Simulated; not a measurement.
All numbers below come from DFT PBE, scalar-relativistic, plane waves, PAW. Settings: cutoff 420 eV, Γ-centred meshes spaced at most about 0.3 Å⁻¹, and about 0.25 Å⁻¹ or finer for metals (2π included), Gaussian smearing. No spin polarisation.

All energies are static (0 K, no zero-point motion).

Question: Order these relaxed structures of Sc2GaAs3 by energy, lowest first, with the energy over the lowest of them.
A. Space group C2/m (No. 12), monoclinic, a = 6.680 Å, b = 11.555 Å, c = 6.802 Å, β = 109.1°. Sc on a site of symmetry 2/m has 6 As at 2.74–2.77 Å; Sc on a site of symmetry 2 has 6 As at 2.75–2.78 Å; around Ga lie 6 As at 2.71–2.72 Å; As on a site of symmetry 1 is surrounded by 2 Ga at 2.71–2.72 Å and 4 Sc at 2.75–2.78 Å; 2 more sites not described.
B. Space group P6/mmm (No. 191), hexagonal, a = 6.111 Å, c = 4.083 Å. Around Sc lie 6 As at 2.70 Å, 3 Ga at 3.53 Å and 3 Sc at 3.53 Å; Ga is surrounded by 6 Sc at 3.53 Å and 12 As at 3.67 Å; As has 4 Sc at 2.70 Å, 4 As at 3.06 Å and 4 Ga at 3.67 Å.

Answer: A (0 meV/atom), B (164 meV/atom). Counting As atoms around Ga and Sc (those within 1.25 times the shortest such distance or 1.15 times the sum of covalent radii, 1.27 where that leaves under three; the shortest distance is added where it exceeds 1.18 times the sum of covalent radii): A has Sc 6, Ga 6; B has Sc 6, Ga 12 from 3.7 Å. Both come from invented guesses. The lowest form computed isn't among them: it has Sc and Ga ordered on rock salt sites, space group I4/mmm (No. 139), 20.8 Å³/atom and lies 79 meV/atom below the best shown.

Cells relaxed within their symmetry can be saddle points. Some types were kept out of the candidates beforehand, so the set may lack a known form.
